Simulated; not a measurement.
# Te2Pt (1T (CdI2) bulk type): optics inputs, tried as typed

Aim: run 2 optics inputs for Te2Pt (1T (CdI2) bulk type) as typed, and read from each log whether it ends well.

Computed with an electronic-structure code (plane waves, PAW; the settings change from run to run, as each input shows, unless a step's input says otherwise).

1 further run of the same task is left out (it didn't finish).

### 1 The system as given

It takes space group P-3m1 (No. 164, trigonal). The conventional cell has a = 4.038 Å, b = 4.038 Å, c = 5.311 Å, α = 90.00°, β = 90.00°, γ = 120.00°. Pt (site symmetry -3m) has 6 Te at 2.70 Å as nearest neighbours. Around Te (site symmetry 3m) lie 3 Pt at 2.70 Å.

As a file:

```cif
data_structure
_symmetry_space_group_name_H-M 'P-3m1'
_symmetry_Int_Tables_number 164
_cell_length_a 4.0382
_cell_length_b 4.0382
_cell_length_c 5.3110
_cell_angle_alpha 90.000
_cell_angle_beta 90.000
_cell_angle_gamma 120.000
_cell_volume 75.00
loop_
_atom_site_label
_atom_site_type_symbol
_atom_site_symmetry_multiplicity
_atom_site_Wyckoff_symbol
_atom_site_fract_x
_atom_site_fract_y
_atom_site_fract_z
_atom_site_occupancy
Pt1 Pt 1 a 0.00000 0.00000 0.00000 1
Te1 Te 2 d 0.33333 0.66667 0.25685 1
```

The cell was relaxed beforehand with r2SCAN+rVV10; those runs aren't shown. No run includes spin-orbit coupling, which matters for Pt, Te.

For scale, an earlier run with the standard settings (PBE, 6×6×4, gaussian width 0.1 eV, scissors 0 eV) gave tallest peak of ε₂: 48.1 at 0.75 eV (complete to 4.9 eV).

### 2 Try 1

input.yaml

```yaml
crystal:
  lattice:
    - [4.0381770501, 0.0, 0.0]
    - [-2.019088525, 3.4971639103, 0.0]
    - [0.0, 0.0, 5.310961571]
  atoms:
    - { symbol: Pt, position: [0.0, 0.0, 0.0] }
    - { symbol: Te, position: [0.3333333333, 0.6666666667, 0.2568463257] }
    - { symbol: Te, position: [0.6666666667, 0.3333333333, 0.7431536743] }
kpoints:
  mp_grid: { grid: [6, 6, 4] }
hamiltonian:
  xc: pbe
scf:
  occupations: { method: fermi_dirac, width: 0.02 }
output:
  optics:
    e_range: [12, 0]
    de: 0.2
    sigma: 0.15
    scissors: 0
    scheme: gaussian
    drude_damping: 0.05
```

Launch:

```sh
$ dft run input.yaml --threads 4 --pin off --max-ram 3686MiB --backend cpu --events-out ev --progress --plain --runs-dir out
```

Standard output:

```text
Error: invalid value for `output.optics.e_range`: [12, 0] eV must be finite with min < max
```

It took 0.04 s on 4 threads of Intel Xeon 6975P-C (Granite Rapids), shared host; peak memory 0.13 GiB.

Diagnosis: The program refused the input. The photon range runs backwards. Cure: put the lower energy first.

### 3 Try 2

input.yaml, as its differences from that of step 2:

```diff
@@ -12,3 +12,3 @@
 hamiltonian:
-  xc: pbe
+  xc: lda
 scf:
@@ -17,5 +17,5 @@
   optics:
-    e_range: [12, 0]
+    e_range: [2, 6]
     de: 0.2
-    sigma: 0.15
+    sigma: 0.25
     scissors: 0
@@ -23 +23,2 @@
     drude_damping: 0.05
+    kdotp_interpolation: false
```

Launch:

```sh
$ dft run input.yaml --threads 4 --pin off --max-ram 3686MiB --backend cpu --events-out ev --progress --plain --runs-dir out
```

Standard output:

```text
Error: YAML parse error: error: line 24 column 26: unknown variant `false`, expected one of auto, on, off
  --> <input>:24:26
   |
22 |     scheme: gaussian
23 |     drude_damping: 0.05
24 |     kdotp_interpolation: false
   |                          ^ unknown variant `false`, expected one of auto, on, off
25 | checkpoint: { write: ck, compress: false, write_wavefunctions: false, write_every: 100000 …
   |
```

Run time: 0.01 s. Hardware: 4 threads of Intel Xeon 6975P-C (Granite Rapids), shared host; peak memory 0.05 GiB.

What is wrong: The program refused the input. The key takes auto, on or off, not a YAML boolean. To mend it, type off in place of false.

### 4 How the runs ended

```tsv
try	settings	ended	fault	time
1	PBE, 6×6×4, gaussian width 0.15 eV, scissors 0 eV	refused	the photon range runs backwards	0.04 s
2	LDA, 6×6×4, gaussian width 0.25 eV, scissors 0 eV	refused	the key takes auto, on or off, not a YAML boolean	0.01 s
```

In words: 2 refused. No run passed without a fault or warning, so no result is quoted.
